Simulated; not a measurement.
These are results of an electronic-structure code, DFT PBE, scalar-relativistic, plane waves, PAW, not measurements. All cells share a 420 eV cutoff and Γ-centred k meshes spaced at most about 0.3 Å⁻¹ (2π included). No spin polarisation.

Each guess is relaxed in cell and atoms at zero pressure, on a coarse mesh first where it starts far from rest and then on a converged one. The steps can't lower the symmetry of the start, but it can rise. Energies are static (0 K, no zero-point motion).

Two unrelaxed guesses for Y₃Si₂F:

Guess 1.

```
Y Si F
1.0
     5.99418    0.00000    0.00000
    -2.99709    5.19111    0.00000
     0.00000    0.00000    3.51809
Y Si F
3 2 1
Direct
  0.00000 0.50000 0.00000
  0.50000 0.50000 0.00000
  0.50000 0.00000 0.00000
  0.66667 0.33333 0.50000
  0.33333 0.66667 0.50000
  0.00000 0.00000 0.50000
```

Guess 2.

```
Y Si F
1.0
     6.13646    0.00000    0.00000
    -3.06823    5.31433    0.00000
     0.00000    0.00000    3.32207
Y Si F
3 2 1
Direct
  0.50000 0.00000 0.50000
  0.50000 0.50000 0.50000
  0.00000 0.50000 0.50000
  0.33333 0.66667 0.00000
  0.66667 0.33333 0.00000
  0.00000 0.00000 0.00000
```

Task: Do they relax into the same structure? If not, which is lower?

Result: Yes. Both fall into one structure. Guess 1: P6/mmm at 18.2 Å³/atom → P6/mmm at 30.1 Å³/atom; Guess 2: P6/mmm at 18.1 Å³/atom → P6/mmm at 30.1 Å³/atom. Conventional cell: a = 7.444 Å, c = 3.763 Å. Y is surrounded by 4 Si at 2.86 Å, 6 Y at 3.72–3.76 Å and 4 F at 4.17 Å; Si is surrounded by 6 Y at 2.86 Å, 2 Si at 3.76 Å, 3 F at 4.30 Å and 3 Si at 4.30 Å; around F lie 2 F at 3.76 Å, 12 Y at 4.17 Å and 6 Si at 4.30 Å (long contacts).

```xyz
6
Lattice="7.4443 0.0000 0.0000 -3.7221 6.4469 0.0000 0.0000 0.0000 3.7625" Properties=species:S:1:pos:R:3 pbc="T T T"
Y     3.7221    0.0000    1.8813
Y     1.8611    3.2235    1.8813
Y    -1.8611    3.2235    1.8813
Si    0.0000    4.2980    0.0000
Si    3.7221    2.1490    0.0000
F     0.0000    0.0000    0.0000
```

Ends held by symmetry can be saddle points. This end isn't the lowest form computed: that has space group R-3m (No. 166) and lies 0.74 eV/atom below it. Some structure types and database cells were kept out of the candidates from the start, so a known form may be missing.
